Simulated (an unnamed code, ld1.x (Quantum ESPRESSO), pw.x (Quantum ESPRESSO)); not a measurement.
From atom to crystal: PAW potential for Bi (Z = 83)

```
Element                 : Bi
Generator               : ld1.x (Quantum ESPRESSO) 7.5
Type                    : PAW
Functional              : LDA (PW92)
Relativity              : scalar-relativistic
Frozen core             : [Kr] 4d10 4f14
Valence charge          : 23
Reference configuration : 5s2 5p6 5d10 6s2 6p3
Partial waves           : 5s (bound): rcut 1.05, rcutus 1.40 bohr; 6s (bound): rcut 1.05, rcutus 1.40 bohr; 5p (bound): rcut 1.25, rcutus 1.40 bohr; 6p (bound): rcut 1.25, rcutus 1.40 bohr; 5d (bound): rcut 1.40, rcutus 1.60 bohr; 5d channel at -1.2 Ry: rcut 1.40, rcutus 1.60 bohr
Local potential         : all-electron potential smoothed inside 1.60 bohr (lloc = -1)
Core correction         : a·sin(br)/r model core inside 1.40 bohr
Augmentation charge     : BESSEL, radius 1.15 bohr
```

Crystal test: bcc Bi in pw.x 7.5, no spin, 12³ k-points, Fermi–Dirac smearing 0.01 Ry, cutoffs 120/900 Ry. The lattice is a test structure that the element need not adopt, and mesh and smearing are coarse.

pw.x input:

```
&control
  calculation='scf', prefix='x', pseudo_dir='./', outdir='./tmp', tstress=.true., disk_io='none'
/
&system
  ibrav=0, nat=1, ntyp=1, ecutwfc=120, ecutrho=900, nbnd=20,
  occupations='smearing', smearing='fd', degauss=0.01
/
&electrons
  conv_thr=1e-09, mixing_beta=0.4, electron_maxstep=70
/
ATOMIC_SPECIES
Bi 1.0 Bi.UPF
CELL_PARAMETERS angstrom
  -1.94376708 1.94376708 1.94376708
  1.94376708 -1.94376708 1.94376708
  1.94376708 1.94376708 -1.94376708
ATOMIC_POSITIONS crystal
Bi 0.0000 0.0000 0.0000
K_POINTS automatic
12 12 12 0 0 0
```

```bash
pw.x < Bi.scf.in > Bi.scf.out
```

How does the run end?

Failed (cdiaghg: S matrix not positive definite). The atomic test gives a lowest overlap eigenvalue of -0.20 in the p channel. The ghost test of this file was not conclusive. Its overlap operator is not positive definite. The log shows:

```
     lattice parameter (alat)  =       6.3621  a.u.
     unit-cell volume          =     198.2391 (a.u.)^3
     number of electrons       =        23.00
     number of Kohn-Sham states=           20
     kinetic-energy cutoff     =     120.0000  Ry
     charge density cutoff     =     900.0000  Ry
     scf convergence threshold =      1.0E-09
     Exchange-correlation= SLA  PW   NOGX NOGC
     number of k points=    72  Fermi-Dirac smearing, width (Ry)=  0.0100
     iteration #  1     ecut=   120.00 Ry     beta= 0.40
     c_bands:  1 eigenvalues not converged
     c_bands:  1 eigenvalues not converged
     c_bands:  1 eigenvalues not converged
     c_bands:  1 eigenvalues not converged
     total energy              =   -1151.04755850 Ry
     estimated scf accuracy    <       0.00221623 Ry
     iteration #  2     ecut=   120.00 Ry     beta= 0.40
     total energy              =   -1151.04766698 Ry
     estimated scf accuracy    <       0.00035920 Ry
     iteration #  3     ecut=   120.00 Ry     beta= 0.40
     [... 1 repeated lines left out ...]
     total energy              =   -1151.04778582 Ry
     estimated scf accuracy    <       0.00011560 Ry
     iteration #  4     ecut=   120.00 Ry     beta= 0.40
     total energy              =   -1151.04778647 Ry
     estimated scf accuracy    <       0.00004045 Ry
     [... 9 iterations left out ...]
     iteration # 14     ecut=   120.00 Ry     beta= 0.40
     total energy              =   -1151.04780666 Ry
     estimated scf accuracy    <       0.00000017 Ry
     iteration # 15     ecut=   120.00 Ry     beta= 0.40
     total energy              =   -1151.04780665 Ry
     estimated scf accuracy    <       0.00000004 Ry
     iteration # 16     ecut=   120.00 Ry     beta= 0.40
     total energy              =   -1151.04780666 Ry
     estimated scf accuracy    <          4.7E-09 Ry
     iteration # 17     ecut=   120.00 Ry     beta= 0.40
     Error in routine cdiaghg (63):
     S matrix not positive definite
```
